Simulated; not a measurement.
## Guessed and relaxed cells of SiP5

This trial cell of SiP5 was written down by chemical analogy (C2/m, No. 12). Its size is a guess.

start.cif

```cif
data_structure
_symmetry_space_group_name_H-M 'P 1'
_symmetry_Int_Tables_number 1
_cell_length_a 7.1072
_cell_length_b 7.1072
_cell_length_c 4.3500
_cell_angle_alpha 90.000
_cell_angle_beta 90.000
_cell_angle_gamma 88.290
_cell_volume 219.63
loop_
_atom_site_label
_atom_site_type_symbol
_atom_site_fract_x
_atom_site_fract_y
_atom_site_fract_z
_atom_site_occupancy
Si1 Si 0.10200 0.10200 0.08000 1
Si2 Si 0.89800 0.89800 0.92000 1
P1 P 0.76870 0.43530 0.08000 1
P2 P 0.56470 0.23130 0.92000 1
P3 P 0.93530 0.26870 0.42000 1
P4 P 0.73130 0.06470 0.58000 1
P5 P 0.60200 0.60200 0.42000 1
P6 P 0.39800 0.39800 0.58000 1
P7 P 0.23130 0.56470 0.92000 1
P8 P 0.43530 0.76870 0.08000 1
P9 P 0.06470 0.73130 0.58000 1
P10 P 0.26870 0.93530 0.42000 1
```

Theory: DFT PBE, scalar-relativistic, plane waves, PAW. Cutoff 420 eV, Gaussian smearing, Γ-centred meshes. Cell and atoms relax first on a coarse mesh, the cell is then made exact in the group found at 0.06 to 0.08 Å, and last on a converged mesh; the steps can't lower the symmetry of their start. No spin polarisation.

end.cif

```cif
data_structure
_symmetry_space_group_name_H-M 'P 1'
_symmetry_Int_Tables_number 1
_cell_length_a 7.2955
_cell_length_b 7.2955
_cell_length_c 4.6535
_cell_angle_alpha 94.885
_cell_angle_beta 94.885
_cell_angle_gamma 88.405
_cell_volume 245.83
loop_
_atom_site_label
_atom_site_type_symbol
_atom_site_fract_x
_atom_site_fract_y
_atom_site_fract_z
_atom_site_occupancy
Si1 Si 0.09067 0.09067 0.88809 1
Si2 Si 0.90933 0.90933 0.11191 1
P1 P 0.43868 0.76504 0.93802 1
P2 P 0.23496 0.56132 0.06198 1
P3 P 0.28267 0.92357 0.59929 1
P4 P 0.07643 0.71733 0.40071 1
P5 P 0.60131 0.60131 0.62040 1
P6 P 0.39869 0.39869 0.37960 1
P7 P 0.56132 0.23496 0.06198 1
P8 P 0.76504 0.43868 0.93802 1
P9 P 0.71733 0.07643 0.40071 1
P10 P 0.92357 0.28267 0.59929 1
```

The symmetry stays C2/m (No. 12). The volume per atom grows by 11.9 %, from 18.3 to 20.5 Å³. The shortest distance goes from 2.19 Å (P–P and Si–Si) to 2.22 Å (P–P). The end is written in a standard setting, so origin, axes and order of atoms can differ from the start's.

```yaml
Volume_per_atom: 20.5 Å³
Density: 2.5 g/cm³
Energy_over_the_elements: +0.111 eV/atom
Gap_on_the_6×6×8_mesh_of_the_12-atom_cell: 0.13 eV
```

Energies over the elements count from the elements' standard structures at the same level, with no fitted energy shifts. The references include black phosphorus. It can't be a ground state, since the elements alone are lower.

The last run used Gaussian smearing of 0.01 eV. Weakly bound directions are ill-defined at this level, which has no dispersion term. The reference form of P is held partly by dispersion forces, which this level lacks. Small gaps are read on the mesh alone, and bands can cross between its points. A structure relaxed within its symmetry needn't be a true minimum. Another cell of the same search, in P-3m1, lies 136 meV/atom lower, so this cell isn't the stable form at this level.

Run times: 3 of the runs behind this (PBE cell relaxation; inputs of 12 atoms) needed 1.9 to 16 min of wall time each, on one thread of Intel Xeon at 2.5 GHz (Skylake/Cascade Lake). Launch command: `dft run input.yaml --threads 1 --pin off --max-ram 2560MiB --backend cpu --events-out ev --progress --plain --runs-dir out`. The hosts were shared, so the times are rough. The program was a development build.
